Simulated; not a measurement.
The calculation used DFT PBE, scalar-relativistic, plane waves, PAW. All cells share a 420 eV cutoff and Γ-centred k meshes spaced at most about 0.3 Å⁻¹ (about 0.25 or finer for metals, 2π included). Spin is collinear.

These are static total energies at zero pressure.

Question: Order these relaxed structures of GdSbTe3 by energy, lowest first, with the energy over the lowest of them.
A.
(parallel moments up to 6.8 μB)
```
Gd Sb Te
1.0
     5.35155    0.00000    0.00000
     0.00000    5.35155    0.00000
     0.00000    0.00000    7.14970
Gd Sb Te
1 1 3
Direct
  0.00000 0.00000 0.21952
  0.50000 0.50000 0.63065
  0.50000 0.50000 0.03237
  0.00000 0.50000 0.44268
  0.50000 0.00000 0.44268
```

B.
(parallel moments up to 6.7 μB)
```
Gd Sb Te
1.0
     5.69806    0.00000    0.00000
     0.00000    5.69806    0.00000
     0.00000    0.00000    5.69806
Gd Sb Te
1 1 3
Direct
  0.00000 0.00000 0.00000
  0.50000 0.50000 0.50000
  0.00000 0.50000 0.50000
  0.50000 0.50000 0.00000
  0.50000 0.00000 0.50000
```

C.
(parallel moments up to 6.9 μB, with smaller opposite ones on Te)
```
Gd Te Sb
1.0
     5.86646    0.00000    0.00000
     0.00000    5.86646    0.00000
     0.00000    0.00000    5.86646
Gd Te Sb
1 3 1
Direct
  0.50000 0.50000 0.50000
  0.50000 0.00000 0.50000
  0.50000 0.50000 0.00000
  0.00000 0.50000 0.50000
  0.00000 0.00000 0.00000
```

Answer: A (0 meV/atom), B (356 meV/atom), C (482 meV/atom). Forms: A P4mm; B cubic perovskite type, Pm-3m; C cubic perovskite type, Pm-3m. Counting Te atoms around Gd and Sb (those within 1.25 times the shortest such distance or 1.15 times the sum of covalent radii; the shortest distance is added where it is long for a bond): A has Gd 4, Sb 5; B has Gd 12 from 4.0 Å, Sb 6; C has Gd 6, Sb 12 from 4.1 Å. All come from invented guesses.

Spin–orbit coupling, which can matter for Sb and Te, is left out. In such compounds of Gd a zero gap at this level may well be an artefact, since no Hubbard U is applied. Another magnetic order may lie lower. Cells relaxed within their symmetry can be saddle points. Some structure types and database cells were kept out of the candidates from the start, so a known form may be missing.
